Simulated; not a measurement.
All numbers below come from an electronic-structure code, DFT PBE, scalar-relativistic, plane waves, PAW. All cells share a 420 eV cutoff and Γ-centred k meshes spaced at most about 0.3 Å⁻¹ (about 0.25 or finer for metals, 2π included). No spin polarisation in the final relaxations.

All energies are static (0 K, no zero-point motion).

Compare these two cells of PdPtS₃, each relaxed at this level.

A.

Space group P-6m2 (No. 187). a = 3.874 Å, b = 3.874 Å, c = 8.631 Å, α = 90.00°, β = 90.00°, γ = 120.00°
```
atom  site  symmetry       x       y       z
  Pd    1b      -6m2  0.0000  0.0000  0.5000
  Pt    1c      -6m2  0.3333  0.6667  0.0000
   S    2i       3m.  0.6667  0.3333  0.8746
   S    1d      -6m2  0.3333  0.6667  0.5000
```

B.

Space group P-6m2 (No. 187). a = 3.890 Å, b = 3.890 Å, c = 8.948 Å, α = 90.00°, β = 90.00°, γ = 120.00°
| atom | site | symmetry | x | y | z |
| --- | --- | --- | --- | --- | --- |
| Pd | 1a | -6m2 | 0.0000 | 0.0000 | 0.0000 |
| Pt | 1f | -6m2 | 0.6667 | 0.3333 | 0.5000 |
| S | 2h | 3m. | 0.3333 | 0.6667 | 0.8833 |
| S | 1b | -6m2 | 0.0000 | 0.0000 | 0.5000 |

Task: Which arrangement of the elements on these sites is preferred, and by what margin?

Result: B is lower, by 95 meV/atom. The two share one framework of sites and differ in which element sits where. A has space group P-6m2 (No. 187), 22.4 Å³/atom and no gap on its mesh; B has space group P-6m2 (No. 187), 23.5 Å³/atom and no gap. Counting S atoms around Pd and Pt (those within 1.25 times the shortest such distance or 1.15 times the sum of covalent radii), A has Pd 3, Pt 6 and B has Pd 6, Pt 3. A and B both hold S–S pairs. Even the lower one lies +0.12 eV/atom against the reference forms of the elements (uncorrected), so neither is stable at this level. In A, around Pd lie 3 S at 2.24 Å; around Pt lie 6 S at 2.48 Å; S on a site of symmetry 3m is surrounded by 1 S at 2.16 Å and 3 Pt at 2.48 Å; 1 more site not described. In B, Pd is surrounded by 6 S at 2.48 Å; around Pt lie 3 S at 2.25 Å; S on a site of symmetry 3m has 1 S at 2.09 Å and 3 Pd at 2.48 Å; 1 more site not described. Both come from invented guesses.

No dispersion correction is applied, so the spacing and binding between layers, chains or molecules are poorly described (P-6m2 at 22.4 Å³/atom, P-6m2 at 23.5 Å³/atom), and this can change margins and order among such cells. Spin–orbit coupling, which can matter for Pt, is left out. Cells relaxed within their symmetry can be saddle points.

Of two of the runs behind this (PBE cell relaxation; inputs of 5 atoms), the shorter took 78 s of wall time and the longer 83 s, on one thread of Arm Neoverse V2. Launch command: `dft run input.yaml --threads 1 --pin off --max-ram 2560MiB --backend cpu --events-out ev --progress --plain --runs-dir out`. The hosts were shared, and the program was a development build.
